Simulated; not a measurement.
The numbers come from plane-wave PAW DFT: PBE, no spin polarisation, 420 eV, 6×6×6 Γ-centred k points, gaussian occupations (width 0.0149 eV). Nothing was relaxed.

Computed maps in the lattice plane spanned by a (left to right, 7.35 Å, 22 points from zero) and b (bottom to top, 7.35 Å, 22 points from zero), 115° apart, at height 0.557 along c. The fields are smooth PAW ones with compensation charges, not the true ones near nuclei.

Valence density. Digits on a logarithmic scale: 0 up to 0.03 e/Å³, each further digit a factor of 1.6, 9 from 1.3 e/Å³ up:
```
4321124567665444566665
5421246788875434566776
5422357888875434568887
5322578747875334678887
4223588658864234688886
3113688888642134678765
1013678886421124667653
0013566654200023455421
0002344431000012332200
0001222210000000111000
0000123321000000111100
0002345542100012333210
0024677654200134555421
1246888864201356776531
2468878864213568887532
3588548863224678887532
4688678753235788876433
5788887642235678775433
5678876421235667665444
4566654221234555666544
4444432223333445566543
4332222344544345666544
```

The cell is PaBr4. Which atoms lie within 0.2 Å of this plane, and where (fractions of a and b)?

Br at (0.35, 0.80), Br at (0.20, 0.26). The whole cell:
```
Br Pa
1.0
    -4.39316    4.39316    3.92327
     4.39316   -4.39316    3.92327
     4.39316    4.39316   -3.92327
Br Pa
8 2
Cartesian
  4.3932 0.5008 2.3147
  1.6958 2.1966 4.2764
  4.3932 3.8923 2.3147
  -1.6958 2.1966 4.2764
  0.0000 3.8923 1.6085
  6.0889 2.1966 -0.3531
  0.0000 0.5008 1.6085
  2.6974 2.1966 -0.3531
  4.3932 -2.1966 2.9425
  0.0000 6.5897 0.9808
```

Origin: a known structure type with other elements, at an estimated volume, so it need not be a known compound. Caveats: many states at the Fermi level without spin polarisation, so a magnetic state may lie lower.

The run behind this (10 atoms in its input) needed 3.7 min on one thread (processor not recorded). The program was a development build.
